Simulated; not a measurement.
# A free layer of AsP

The task here is to estimate one member of a computed series from the others.

Method: DFT PBE+D3(BJ), scalar-relativistic, plane waves, PAW.

**The starting structure**

The structure is trigonal, space group P3m1 (No. 156). Conventional cell: a = 3.424 Å, b = 3.424 Å, c = 28.000 Å, α = 90.00°, β = 90.00°, γ = 120.00°. P (site symmetry 3m) is surrounded by 3 As at 2.38 Å. As (site symmetry 3m) has 3 P at 2.38 Å as nearest neighbours.

Structure file:

```
P As
1.0
     3.42372    0.00000    0.00000
    -1.71186    2.96503    0.00000
     0.00000    0.00000   28.00000
P As
1 1
Direct
  0.33333 0.66667 0.52364
  0.66667 0.33333 0.47636
```

The sheet was relaxed beforehand at this level: -5612.1286 eV a cell, gap on the mesh 1.77 eV, ionisation potential 5.96 eV (top face), 5.45 eV (bottom face), electron affinity 4.19 eV (top face), 3.68 eV (bottom face).

Set-up of the first run:

Input file input.yaml:

```yaml
crystal:
  lattice:
    - [3.4921938556, 0.0, 0.0]
    - [-1.7460969278, 3.0243285939, 0.0]
    - [0.0, 0.0, 28.0]
  atoms:
    - { symbol: P, position: [0.3333333333, 0.6666666667, 0.5236412171] }
    - { symbol: As, position: [0.6666666667, 0.3333333333, 0.4763587829] }
  periodic: [true, true, false]
basis:
  ecutwfc: 420
kpoints:
  mp_grid: { grid: [9, 9, 1] }
  band_path:
    path:
      - [0, 0, 0]
      - [0.5, 0, 0]
      - [0.333333333333, 0.333333333333, 0]
      - [0, 0, 0]
    npoints: 8
hamiltonian:
  xc: pbe
  dispersion: d3bj
scf:
  occupations: { method: gaussian, width: 0.02 }
output:
  forces: true
  stress: true
  eigenvalues: true
relax:
  adjacent_minimum: "off"
  f_tol: 0.01
  max_steps: 40
```

Steps of the session up to this table: +2 % Biaxial strain; Biaxial strain: -2 %; +4 % Biaxial strain; Biaxial strain: -4 %; Biaxial strain: +7 %.

One of the session's tables, all rows but one given; the rest of the session is left out.

It belongs to the step «The sheet under biaxial strain». 

| strain (%) | energy (meV/cell) | thickness (Å) |
| --- | --- | --- |
| -4 | 84.0 | 1.359 |
| -2 | 20.1 | 1.341 |
| 0 | 0.0 | 1.324 |
| +2 | 18.2 | 1.307 |
| +4 | ? | ? |
| +7 | 199.4 | 1.270 |

Estimate the missing values for strain (%) = +4.

Worked estimate for «energy (meV/cell)». A straight line through the neighbours (2, 18.2) and (7, 199.4) gives 18.2 + (199.4 − 18.2) × (4 − 2) / (7 − 2) = 90.7; a parabola fitted to 3 rows on both sides gives 67.4.

The run gave: energy (meV/cell): 69.6; thickness (Å): 1.291. In «energy (meV/cell)» the line misses by +21.1 and the parabola by -2.2.

To keep in mind: Warnings in the runs' records: stress scf threshold loose.

Wall times with 2 atoms in the input, where recorded: PBE+D3(BJ) cell relaxation, 11 s; PBE+D3(BJ) relaxation (5 runs), 18 to 28 s each; PBE+D3(BJ) single point, 34 s. They ran on one thread (processor not recorded). The times give a sense of scale, and aren't a controlled comparison. The program was a development build.
